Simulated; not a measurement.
**Fe, fcc: geometry optimisation**

Theory: DFT, PBEsol, plane waves (420 eV) with PAW, scalar-relativistic. (PAW data from PBE, frozen cores regenerated.)

k-point mesh 15×15×15, Fermi-Dirac smearing 0.05 eV, starting moments 2.50 μB. Cell and atoms relax.

Starting structure:

```yaml
crystal:
  lattice:
    - [0.00000, 1.80578, 1.80578]
    - [1.80578, 0.00000, 1.80578]
    - [1.80578, 1.80578, 0.00000]
  atoms:
    - { symbol: Fe, position: [0.00000, 0.00000, 0.00000] }
```

What cell does the relaxation end in?

Fm-3m with a = 3.405 Å; 9.87 Å³ per atom against 11.78 at the start (-16.2 %).

How much energy does the relaxation gain?

155.0 meV per atom.

Path of the relaxation (the plane waves are chosen anew near the end, which can shift the energy a little):

| step | E − E(final) (meV/atom) | V (Å³/atom) | P (GPa) | max force (eV/Å) |
| --- | --- | --- | --- | --- |
| 0 | 155.03 | 11.777 | -5.17 | 0.000 |
| 1 | 149.21 | 11.571 | -3.91 | 0.000 |
| 2 | 78.03 | 10.979 | -18.05 | 0.000 |
| 3 | 21.31 | 9.416 | 16.72 | 0.000 |
| 4 | 4.73 | 10.108 | -7.22 | 0.000 |
| 5 | -0.84 | 9.831 | 1.26 | 0.000 |
| 6 | -0.96 | 9.871 | -0.05 | 0.000 |
| 7 | -0.96 | 9.869 | 0.00 | 0.000 |
| 8 | 0.00 | 9.869 | -0.01 | 0.000 |

Which magnetic state does it end in?

non-magnetic.

Cost: the PBEsol relaxation behind this needed 27 s of wall time on 2 threads of Intel Xeon Platinum 8259CL (Skylake/Cascade Lake). The host was shared, so the time is rough. The program was a development build.
